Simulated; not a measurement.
Level of theory: DFT PBE, scalar-relativistic, plane waves, PAW. All cells share a 420 eV cutoff and Γ-centred k meshes spaced at most about 0.3 Å⁻¹ (2π included). No spin polarisation.

Temperature and zero-point effects are left out.

Compare these two cells of Al2GaP3, each relaxed at this level.

A.

```xyz
12
Lattice="3.8859 0.0000 0.0000 -1.9429 3.3653 0.0000 0.0000 0.0000 19.1646" Properties=species:S:1:pos:R:3 pbc="T T T"
Al    0.0000    2.2435    0.0004
Al    0.0000    2.2435   12.7730
Al    1.9429    1.1218    3.1907
Al    1.9429    1.1218    9.5827
Ga    0.0000    2.2435    6.3945
Ga    1.9429    1.1218   15.9768
P     0.0000    2.2435    2.3932
P     0.0000    2.2435    8.7892
P     0.0000    2.2435   15.1655
P     1.9429    1.1218    5.5833
P     1.9429    1.1218   11.9754
P     1.9429    1.1218   18.3715
```

B.

```xyz
12
Lattice="5.8298 -3.3647 0.0000 5.8298 3.3647 0.0000 0.0000 0.0000 6.3889" Properties=species:S:1:pos:R:3 pbc="T T T"
Al    3.8847   -1.1206    0.0008
Al    7.7748   -1.1206    0.0008
Al    7.7748    1.1206    3.1952
Al    3.8847    1.1206    3.1952
Ga    5.8298    2.2442    6.3818
Ga    5.8298   -2.2442    3.1874
P     7.7743    1.1212    0.8041
P     3.8852    1.1212    0.8041
P     5.8298   -2.2395    0.7932
P     3.8852   -1.1212    3.9986
P     7.7743   -1.1212    3.9986
P     5.8298    2.2395    3.9876
```

Question: Which placement of the atoms is lower in energy, and by how much?

Answer: They are level within the accuracy (1 meV/atom apart, with A the lower in these runs). The two share one framework of sites and differ in which element sits where. A has Al and Ga ordered on wurtzite sites, space group P6_3mc (No. 186), 20.9 Å³/atom and a gap of 1.52 eV on its mesh; B has Al and Ga ordered on wurtzite sites, space group Cmc2_1 (No. 36), 20.9 Å³/atom and a gap of 1.71 eV. Counting P atoms around Al and Ga (those within 1.25 times the shortest such distance or 1.15 times the sum of covalent radii), A and B both have Al 4, Ga 4. In A, Al on its first site is surrounded by 4 P at 2.38–2.39 Å; Ga has 4 P at 2.39 Å; P on its first site has 4 Al at 2.38–2.39 Å; 3 more sites not described. In B, Al is surrounded by 4 P at 2.38–2.39 Å; Ga has 4 P at 2.38–2.39 Å; P on a site of symmetry 1 has 3 Al at 2.38–2.39 Å and 1 Ga at 2.39 Å; 1 more site not described. Both come from invented guesses. The lowest form computed isn't among them: it has Al and Ga ordered on zinc blende sites, space group P3m1 (No. 156), 20.9 Å³/atom and lies 6 meV/atom below the best shown.

Kohn–Sham gaps at this level usually fall short of measured ones. Cells relaxed within their symmetry can be saddle points.
